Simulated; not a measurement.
The system is TiAs.

```xyz
2
Lattice="3.5863 0.0000 0.0000 0.0000 3.5863 0.0000 0.0000 0.0000 2.8093" Properties=species:S:1:pos:R:3 pbc="T T T"
Ti    0.0000    0.0000    0.0000
As    1.7932    1.7932    0.0000
```

The cell was built by a generator and needn't be a form met in nature.

Base run:

```yaml
Program: an electronic-structure code
Functional: PBEsol
Potentials_or_basis: built-in PAW
Cutoff: "420 eV (not typed: the program's choice for these potentials)"
k_mesh: 8 × 8 × 9
Occupations: fermi-dirac, width 0.05 eV
Spin: no spin polarisation
```

Its results: band gap on the k mesh none (metal or under the smearing width); pressure 0.5 GPa.

Problem. After a change of settings the same cell gave: band gap on the k mesh none (metal or under the smearing width); pressure -2.6 GPa. Which change was it?
A. functional from PBEsol to LDA
B. functional from PBEsol to PBE; occupations from fermi-dirac, width 0.05 eV to gaussian, width 0.011 eV
C. functional from PBEsol to PBE

Solution. A.

LDA binds more tightly than PBEsol, so the same cell stands under less pressure.

Caveats: the PAW data sets come from PBE, with cores solved anew for the run's functional, which leaves a small shift of forces and pressure.

Wall times with 2 atoms in the input: PBE single point, 2.1 s; PBE band structure, 2.9 s; PBEsol band structure, 3.2 s; LDA band structure, 3.9 s. They ran on 2 threads of Arm Neoverse V1. Each time covers all that its run computed. The hosts were shared with other jobs. The program was a development build.
